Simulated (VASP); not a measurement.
# AgCl: G0W0 on PBE, by volume over the given one and cell

AgCl, Fm-3m (no. 225), 2 atoms in the cell. PBE, GW; PAW potentials Ag_GW, Cl_GW (PBE set).

| Volume over the given one | Cell | Quasiparticle gap on the mesh (eV) | Gap of the starting point on the mesh (eV) | Quasiparticle gap at the zone centre (eV) | Starting gap at the zone centre (eV) | Correction of the gap between the band edges on the mesh (eV) | Time (s) |
|---|---|---|---|---|---|---|---|
| 0.94 | scale = 0.94 | 2.20 | 0.89 | 4.78 | 3.66 | 1.32 | 39 |
| 0.97 | scale = 0.97 | 2.22 | 0.88 | 4.64 | 3.51 | 1.34 | 40 |
| 1 | as given | 2.25 | 0.88 | 4.52 | 3.38 | 1.36 | 44 |
| 1.03 | scale = 1.03 | 2.30 | 0.89 | 4.41 | 3.26 | 1.41 | 52 |

Limits: the gaps are those between levels on the mesh, so a band edge that lies off it isn't seen.

## Input of the first row

INCAR.step1:
```
SYSTEM = AgCl
  PREC = Accurate
  ENCUT = 300
  ISMEAR = 0
  SIGMA = 0.05
  LASPH = .True.
  LREAL = .False.
  GGA = PE
  ALGO = Normal
  EDIFF = 1E-8
  NELM = 150
  LWAVE = .True.
  LCHARG = .False.
  KPAR = 4
```

INCAR.step2, as INCAR.step1 but for:
```
- ALGO = Normal
- NELM = 150
+ ALGO = Exact
+ NELM = 1
+ ISTART = 1
+ NBANDS = 184
+ LOPTICS = .True.
```

INCAR.step3:
```
SYSTEM = AgCl
  PREC = Accurate
  ENCUT = 300
  ISMEAR = 0
  SIGMA = 0.05
  LASPH = .True.
  LREAL = .False.
  GGA = PE
  ALGO = EVGW0
  NBANDS = 184
  NBANDSGW = 13
  ENCUTGW = 160
  NOMEGA = 48
  PRECFOCK = Fast
  ISTART = 1
  LWAVE = .False.
  LCHARG = .False.
  NELMGW = 1
  KPAR = 4
```

KPOINTS:
```
k-points
0
Gamma
  4 4 4
```

POSCAR:
```
AgCl
1.0
    0.0000000000      2.6791680073      2.6791680073
    2.6791680073      0.0000000000      2.6791680073
    2.6791680073      2.6791680073      0.0000000000
Ag Cl
1 1
Direct
    0.0000000000      0.0000000000      0.0000000000
    0.5000000000      0.5000000000      0.5000000000
```

Commands (each step's output is kept before the next begins):
```
cat potpaw_PBE.64/Ag_GW/POTCAR potpaw_PBE.64/Cl_GW/POTCAR > POTCAR
cp INCAR.step1 INCAR
mpirun -np 4 vasp_std > vasp.out
cp INCAR.step2 INCAR
mpirun -np 4 vasp_std > vasp.out
cp INCAR.step3 INCAR
mpirun -np 4 vasp_std > vasp.out
```

VASP 6.6.1 took 39 s on 4 cores (AMD EPYC 7R13 (Zen 3)), a shared host.
